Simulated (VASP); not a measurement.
The system is KRuO2.

```
CELL_PARAMETERS angstrom
4.01285 0.00000 0.00000
0.00000 4.01285 0.00000
0.00000 0.00000 3.71354
ATOMIC_POSITIONS crystal
K 0.50000 0.50000 0.50000
Ru 0.00000 0.00000 0.00000
O 0.50000 0.00000 0.00000
O 0.00000 0.50000 0.00000
```

The cell was built by a generator and needn't be a form met in nature.

| Quantity | Value |
| --- | --- |
| Program | VASP 6.6.1 |
| Task | relaxation of cell and atoms |
| Functional | PBE |
| Potentials or basis | VASP PAW PBE potentials, release 64 (K_sv, Ru_pv, O) |
| Cutoff | 520 eV |
| k mesh | 4 × 4 × 4 |
| Occupations | gaussian, width 0.15 eV |
| Spin | no spin polarisation |

At the start: pressure -7.9 GPa; volume 14.95 Å³/atom.

Question: How do energy, volume and symmetry change on relaxing?

Answer: Over 12 steps the energy falls by 94.1 meV/atom and the volume is 15.64 Å³/atom (+4.6 %); space group P4/mmm (No. 123, to 0.05 Å).

The path:
```
step  energy change (eV)  largest force (eV/Å)  pressure (GPa)  volume (Å³)
   1              0.0000                0.0000           -7.89        59.80
   2             -0.0717                0.0000           12.75        53.56
   3             -0.1849                0.0000            2.37        56.13
   4             -0.2340                0.0000            1.97        57.20
   5             -0.3458                0.0000            1.63        60.30
   6             -0.2399                0.0000            0.92        66.07
   7             -0.3730                0.0000            1.40        61.86
   8             -0.3746                0.0000            1.02        62.43
   9             -0.3747                0.0000            1.01        62.27
  10             -0.3742                0.0000            0.99        62.07
  11             -0.3662                0.0000           -2.37        63.67
  12             -0.3765                0.0000            0.01        62.57
```

Final structure:
```cif
data_structure
_symmetry_space_group_name_H-M 'P 1'
_symmetry_Int_Tables_number 1
_cell_length_a 3.8205
_cell_length_b 3.8205
_cell_length_c 4.2868
_cell_angle_alpha 90.000
_cell_angle_beta 90.000
_cell_angle_gamma 90.000
_cell_volume 62.57
loop_
_atom_site_label
_atom_site_type_symbol
_atom_site_fract_x
_atom_site_fract_y
_atom_site_fract_z
_atom_site_occupancy
K1 K 0.50000 0.50000 0.50000 1
Ru1 Ru 0.00000 0.00000 0.00000 1
O1 O 0.50000 0.00000 0.00000 1
O2 O 0.00000 0.50000 0.00000 1
```

Caveat: the k mesh is coarse (spacing up to 0.42 Å⁻¹), so the values aren't converged; an odd number of electrons without spin polarisation forces a metal; a magnetic or distorted state may lie lower; the relaxation stopped at a loose force limit of 0.08 eV/Å, so its end isn't a converged minimum.

Cost: the PBE cell relaxation behind this (4 atoms in its input) took 2.1 min of wall time on one MPI rank of Intel Xeon Platinum 8259CL (Skylake/Cascade Lake). Command: `mpirun -np 1 vasp_std > vasp.out`. The host was shared with other jobs.
